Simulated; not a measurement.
ZrS2 in the CdCl2-type structure, relaxed with r2SCAN+rVV10, was run under altered settings. All numbers are computed, without spin polarisation but where a row says otherwise.

```yaml
crystal:
  lattice:
    - [1.83946, 1.06201, 5.98935]
    - [-1.83946, 1.06201, 5.98935]
    - [0.00000, -2.12402, 5.98935]
  atoms:
    - { symbol: Zr, position: [0.00000, 0.00000, 0.00000] }
    - { symbol: S, position: [0.25323, 0.25323, 0.25323] }
    - { symbol: S, position: [0.74677, 0.74677, 0.74677] }
```

The base run's other keys:
```yaml
kpoints:
  mp_grid: { grid: [4, 4, 4] }
hamiltonian:
  xc: hse06
scf:
  occupations: { method: fixed }
  n_extra_bands: 4
```

It takes 15 iterations with 1401 plane waves at 420 eV and 13 k points, and leaves a mean stress of +0.28 GPa. The gap over this mesh is 1.618 eV.

Outcomes, with energy and stress as changes against the base:
```
                                      setting    outcome  ΔF (meV/atom)  Δ mean stress (GPa)  gap on the mesh (eV)  iterations
    PBE hybrid, exx coeff 0.35, omega 0.1 1/Å  converged              –                 -0.6                 2.404          21
                    scf.exx.ecutfock_ratio: 1  converged           -0.2                  0.0                 1.618          15
    PBE hybrid, exx coeff -0.2, omega 0.5 1/Å    refused              –                    –                     –           –
hamiltonian.xc: r2scan50 (cutoff then 500 eV)  converged              –                 -0.9                 3.994          23
                                accuracy: low  converged            0.0                  0.0                 1.618          15
```
A dash marks a value that wasn't obtained or can't be compared. Stress is positive in compression.

- PBE hybrid, exx coeff 0.35, omega 0.1 1/Å. That is 35 % exact exchange, screened with ω = 0.1 1/Å, against HSE06's 25 % screened at 0.208 1/Å. The mean stress moves by -0.6 GPa and the gap on the mesh by +0.786 eV (to 2.404). Totals of different functionals aren't comparable. The program warns that on this mesh the truncation of the exchange isn't bounded, so part of the change can be an error of the mesh.
- PBE hybrid, exx coeff -0.2, omega 0.5 1/Å. It is rejected at once. Error: invalid value for `hamiltonian.xc.exx.coeff`: must be finite and in (0, 1]; got -0.2
- hamiltonian.xc: r2scan50. The cutoff follows the functional, from 420 to 500 eV. The mean stress moves by -0.9 GPa and the gap on the mesh by +2.377 eV (to 3.994). It's another functional on the same cell, so totals aren't comparable.

Within 1 meV an atom, 0.1 GPa and 0.005 eV of the base stay: scf.exx.ecutfock_ratio: 1; accuracy: low.

The stress of a hybrid is loosely converged in these runs.

The meshes of the hybrids are coarse, so their gaps aren't converged to the digits shown.

Time and hardware: 5 of the runs behind this (inputs of 3 atoms) took 21 to 49 s of wall time each (median 29 s), on 4 threads (processor not recorded). Among them: HSE06 single point, 27 s. Launch command: `dft run input.yaml --threads 4 --pin off --max-ram 3686MiB --backend cpu --events-out ev --progress --plain --runs-dir out`. The program was a development build.
